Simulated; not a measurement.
The elements of this relaxed trial crystal are hidden behind letters.

```
lattice vectors (Å)
   3.1758    0.0000    0.0000
  -1.5879    2.7503    0.0000
   0.0000    0.0000   11.2118
fractional positions
X 0.0000 0.0000 0.0279
X 0.3333 0.6667 0.2507
X 0.6667 0.3333 0.4751
X 0.3333 0.6667 0.7001
X 0.3333 0.6667 0.9111
Z 0.0000 0.0000 0.1975
Z 0.3333 0.6667 0.4204
Z 0.6667 0.3333 0.6462
```

These are results of DFT PBE, scalar-relativistic, plane waves, PAW, not measurements. Settings of the last relaxation (8-atom cell): 420 eV, 12×12×4 k points, Gaussian smearing of 0.10 eV, no spin polarisation.

* Space group: P3m1 (No. 156)
* Conventional cell: a = 3.176 Å, c = 11.212 Å
* Volume per atom: 12.24 Å³
* Density: 2.99 g/cm³
* Energy over the elements: +0.12 eV/atom
* Gap on the 12×12×4 mesh of the 8-atom cell: 0 eV (a metal)

Energies are uncorrected and count from the elements' standard states at the same level.

Question: X is a p-block element of period 3 and Z is a p-block element of period 2. Which elements are they?

Answer: X = Si, Z = C, so the formula is Si5C3. Density times volume gives a mean mass of 2.99 × 12.24/1.6605 = 22.0 u per atom, and this set has 22.1 u. Si on its first site is surrounded by 1 C at 1.90 Å and 3 Si at 2.25 Å; Si on its second site has 4 C at 1.90–1.93 Å; C on its first site is surrounded by 4 Si at 1.90–1.93 Å; 5 more sites not described. Other sets within the hints have nearly the same mass, so mass alone doesn't settle it; this one was computed.

A later test with randomly moved atoms ended 9 meV/atom lower on a coarse mesh, in Cm at a loose tolerance, which is no clear verdict on its stability. Another cell of the same search, in P-4m2, lies 24 meV/atom lower, so this cell isn't the stable form at this level.

Wall time of the runs with 8 atoms in the input, where recorded: PBE single point (2 runs), 19 to 21 s each; PBE cell relaxation (3 runs), 25 s to 4.2 min each. They ran on one thread of Arm Neoverse V1. Launch command: `dft run input.yaml --threads 1 --pin off --max-ram 2560MiB --backend cpu --events-out ev --progress --plain --runs-dir out`. This isn't a like-for-like benchmark. The hosts were shared, and the program was a development build.
